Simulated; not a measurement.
An input:

```yaml
crystal:
  lattice:
    - [-2.8861208363, 2.8861208363, 1.5758219766]
    - [2.8861208363, -2.8861208363, 1.5758219766]
    - [2.8861208363, 2.8861208363, -1.5758219766]
  atoms:
    - { symbol: Sc, position: [0.0, 0.0, 0.0], spin: 1.0 }
    - { symbol: Sc, position: [0.75, 0.25, 0.5], spin: 1.0 }
hamiltonian:
  xc: pbe
  pseudopotentials:
    kind: paw
    paw:
      Sc: "pseudopotentials/Sc.paw"
basis:
  ecutwfc: 420
  fft_grid_basis: typed
kpoints:
  mp_grid: { grid: [11, 11, 8], shift: [0, 0, 0] }
magnetization:
  spin_polarized: true
scf:
  occupations: { method: fermi_dirac, width: 0.05 }
relax:
  max_steps: 60
  f_tol: 0.01
  cell: {}
```

Output

```
Warning: crystal.symmetry: narrowed to the stabiliser of the k-point mesh — unitary ops 16 → 4; excluded 12 operations that carry a point of the 11×11×8 mesh (shift [0, 0, 0]) off the mesh (the run samples exactly the mesh kpoints.mp_grid names, as under crystal.symmetry.detect: false, and its converged state has the mesh's symmetry, not the crystal's; ε∞, the Born charges and the force constants of a linear response (`dielectric:` by the response, `phonons.method: dfpt`) are averaged over those of the crystal's operations that the state keeps within a tolerance, where `mesh_tensors`, `unaveraged_element` or `gamma_mean_max_change_ev_ang2` stands beside them; a row that `dielectric.field_direction` solves alone is averaged likewise, with nothing beside; a Γ-centred mesh of equal divisions is mapped onto itself by every operation and keeps the whole group, as does a half-shifted one under kpoints.further_shifts: images)
Engine: dft, aarch64-unknown-linux-gnu
Pseudopotentials: kind: paw
Pseudopotential: Sc, paw, valence charge 11, recommended cutoff 420 eV (normal) 
Functional definition: PBE
  parameter kappa = 0.804
  parameter beta = 0.06672455060314922
  exchange = pbe_x(kappa = kappa, mu = beta*pi^2/3)
  correlation = pbe_c(beta = beta)
Crystal: 2 atoms, lattice volume = 52.504 Å³
Basis set: ecut = 420 eV, 1029 PW (Γ), exchange–correlation on 60×60×60 points (8 copies of the dense FFT grid, shifted against one another)
Bands: 16, of which v1, the nominal top of the filled ones, is band 11 counted from 1 (10 counted from 0)
Symmetry: 4 space group operations
k-points: 270 of 968
Non-local potential: Sc, projectors of the file, l = 0: 3, l = 1: 2, l = 2: 3, l = 3: 1
PAW form: soft (Blöchl's): semilocal exchange-correlation on the pseudo side does not see the compensation charge
PAW one-centre angular grid: Sc, 590 points (default); XC on 64 Gauss nodes
Initial density: superposition of atomic densities (chi_scale 0.1, normalization cell)
Starting moments: Σ|m| = 2 μB on 2 of 2 sites
Initial wavefunctions: pseudopotential atomic-orbital guess
Functional: x = pbe(κ = 0.804, μ = 0.2195149727645171), c = pbe(β = 0.06672455060314922)
iter 1 solved again at ethr=1.43e-3 eV; its pass at ethr=3.10e-3 eV (dr2=3.15e-1 eV) is discarded
SCF iter   1: F=—  HF=-4270.555804 eV  |F-HF|=—  |Δ(HF+E_count)|=         —  Δρ=2.83e-2 (↑2.83e-2 ↓1.48e-2)  dr2=3.15e-1  dr2_m=2.02e-1  M=1.311 μB ∫|m|=1.311 μB  β_m=0.30  ethr=1.43e-3  ⟨swp⟩=1.0  Hψ=48747  notcnv=0
Mixer restart at iter 1: flushing history
spin=Collinear: Kerker preconditioning applied to the charge; magnetization (m = ρ↑ − ρ↓) channel mixes plain (no charge-response kernel on spin).
SCF iter   2: F=—  HF=-4270.620932 eV  |F-HF|=—  |Δ(HF+E_count)|=   6.51e-2  Δρ=2.02e-2 (↑2.02e-2 ↓1.18e-2)  dr2=1.71e-1  dr2_m=1.09e-1  M=1.263 μB ∫|m|=1.263 μB  β_m=0.65  ethr=1.43e-3  ⟨swp⟩=2.0  Hψ=11186  notcnv=0
SCF iter   3: F=—  HF=-4270.783015 eV  |F-HF|=—  |Δ(HF+E_count)|=         —  Δρ=4.56e-3 (↑4.47e-3 ↓4.56e-3)  dr2=8.76e-3  dr2_m=8.03e-3  M=0.901 μB ∫|m|=0.901 μB  β_m=0.65  ethr=7.79e-4  ⟨swp⟩=2.8  Hψ=15314  notcnv=0
Mixer restart at iter 3: flushing history
SCF iter   4: F=—  HF=-4270.783983 eV  |F-HF|=—  |Δ(HF+E_count)|=   9.68e-4  Δρ=2.71e-3 (↑2.71e-3 ↓2.51e-3)  dr2=3.83e-3  dr2_m=2.60e-3  M=0.833 μB ∫|m|=0.833 μB  β_m=0.82  ethr=3.98e-5  ⟨swp⟩=1.6  Hψ=11059  notcnv=0
...
SCF iter   5: F=—  HF=-4270.810370 eV  |F-HF|=—  |Δ(HF+E_count)|=   2.48e-9  Δρ=2.84e-7 (↑1.91e-7 ↓2.84e-7)  dr2=1.33e-11  dr2_m=2.40e-11  M=0.407 μB ∫|m|=0.407 μB  β_m=0.91  ethr=1.00e-12  ⟨swp⟩=3.0  Hψ=15875  notcnv=0
SCF iter   6: F=—  HF=-4270.810370 eV  |F-HF|=—  |Δ(HF+E_count)|=  1.16e-10  Δρ=1.97e-7 (↑1.97e-7 ↓1.40e-7)  dr2=8.42e-12  dr2_m=1.13e-11  M=0.407 μB ∫|m|=0.407 μB  β_m=0.96  ethr=1.00e-12  ⟨swp⟩=2.0  Hψ=10579  notcnv=0
SCF iter   7: F=—  HF=-4270.810370 eV  |F-HF|=—  |Δ(HF+E_count)|=  3.64e-12  Δρ=1.29e-7 (↑1.29e-7 ↓6.61e-8)  dr2=1.08e-11  dr2_m=2.90e-12  M=0.407 μB ∫|m|=0.407 μB  β_m=0.98  ethr=1.00e-12  ⟨swp⟩=2.0  Hψ=10062  notcnv=0
SCF iter   8: F=-4270.810370 eV  HF=-4270.810370 eV  |F-HF|=6.37e-12  |Δ(HF+E_count)|=  6.37e-11  Δρ=5.55e-8 (↑5.55e-8 ↓4.62e-8)  dr2=8.41e-12  dr2_m=2.46e-13  M=0.407 μB ∫|m|=0.407 μB  ethr=1.00e-12  ⟨swp⟩=3.0  Hψ=33264  notcnv=0
SCF 4 converged in 8 iterations: F = -4270.810370 eV  dr2 = 8.41e-12
relax step   4: F+E_penalty+E_count = -4270.81036962 eV  Δ(F+E_penalty+E_count) = +4.401e-4 eV  max|allowed force component| = 4.898e-4 eV/Å  Δτ_max = 0.0000 Å  P = -0.010 GPa  Ω = 49.487 Å³  stress off target by 4.19e-2 GPa  SCF on the basis re-selected at this cell (its energy is not comparable with the rows above)  (8 SCF iters)
basis re-selected at this cell: Δ(F+E_penalty+E_count) = +4.401e-4 eV, ΔP = -0.002 GPa vs the last step (what re-selecting the basis moved, of the pressure what is left beyond the Pulay correction that the steps carried, after the strain that the cell walked since its last selection, with what the two solves' SCF thresholds leave and, on support functions, any second-order correction that the steps lacked; it is no measure of the basis error at this ecutwfc). This SCF's stress stands 4.19e-2 GPa from its target on what of the cell is left free (relax.cell.stress_tol is 5.00e-2 GPa) and its largest allowed force component is 4.90e-4 eV/Å (relax.f_tol is 1.00e-2 eV/Å): within both
SCF converged after 8 iterations
Magnetization: 0.4068 μB (11.2034 up, 10.7966 down)
Absolute magnetization: 0.4068 μB (∫|ρ↑−ρ↓|, with the PAW one-centre terms)
Spin contamination: 0.0039 ħ² per cell (⟨S²⟩ above its minimum at these occupations)
Per-site moments (μB) at R_I (Å): [(0.14080669056211098, 1.2067398743357802), (0.14080669056211095, 1.2067398743357802)]
Free energy (F): -4270.810370 eV
Harris-Foulkes:  -4270.810370 eV  (|F-HF|=6.37e-12)
Internal energy: -4270.775880 eV  (E = F + TS)
E sigma→0 (E₀):  -4270.793125 eV
Entropy (-TS):   -0.034490 eV (-17.245 meV/atom)
Fermi energy:    9.213427 eV
--- Per-component energies (eV) ---
  E_band       = -341.939370
  E_kinetic    = 521.135962
  E_local      = -1722.174622  (includes V_loc(G=0)·N_el)
  E_nonlocal   = 168.144742
  E_hartree    = 590.795394
  E_xc         = -208.035913
  E_vxc        = -257.466479  (∫ρ·V_xc dr)
  E_paw        = -1911.654503  (= ΣΔE_a)
  E_vpaw       = -233.169829  (= ΣTr[D̂ρ^β])
  E_aug_tail   = 0.000019  (compensation charges beyond the density's cutoff)
  E_ewald      = -1708.986958
  E_smearing   = -0.034490  (= −TS)
  E_closure    = 0.000000  (closes the sum)
  Σ components = -4270.810370   (vs F -4270.810370, Δ=0.00e0)
--- Forces (eV/Å), atoms counted from 1 ---
  atom   1  Sc     0.00048982    -0.00048982    -0.00000000
  atom   2  Sc    -0.00048982     0.00048982     0.00000000
  max |Σ_I F_I| component: 0.00e0 eV/Å
--- Stress (GPa, compression-positive) ---
       -0.034974      -0.005740      -0.006914
       -0.005740      -0.034974      -0.006914
       -0.006914      -0.006914       0.040748
  P = ⅓ Tr σ = -0.0097 GPa (-0.097 kbar)
--- Relaxed structure (3 steps of the walk, 3 accepted, 1 SCFs on fresh bases) ---
  F+E_penalty+E_count = -4270.81036962 eV   max|allowed force component| = 4.898e-4 eV/Å   (the final SCF, on the basis selected at the relaxed cell)
  cell:  # Å, volume = 49.4866 Å³
    - [-2.8207763452620074, 2.8202689091213986, 1.5554344943966696]
    - [2.8202689091213986, -2.8207763452620074, 1.5554344943966696]
    - [2.8202359903014647, 2.8202359903014647, -1.5563638646175761]
  atoms:
    - { symbol: Sc, position: [-1.430756519938949e-5, 1.430756519938949e-5, 1.9138753860792127e-28] }
    - { symbol: Sc, position: [0.7500143075651994, 0.24998569243480062, 0.5] }
```

A run of the PBE relaxation behind this (2 atoms in its input) took 83 s on 2 threads of Arm Neoverse V1, with a peak memory of 0.68 GiB. Command: `dft run input.yaml --threads 2 --pin off --max-ram 6144MiB --backend cpu --events-out ev --progress --plain --runs-dir out`. The host was shared, and the program was a development build.
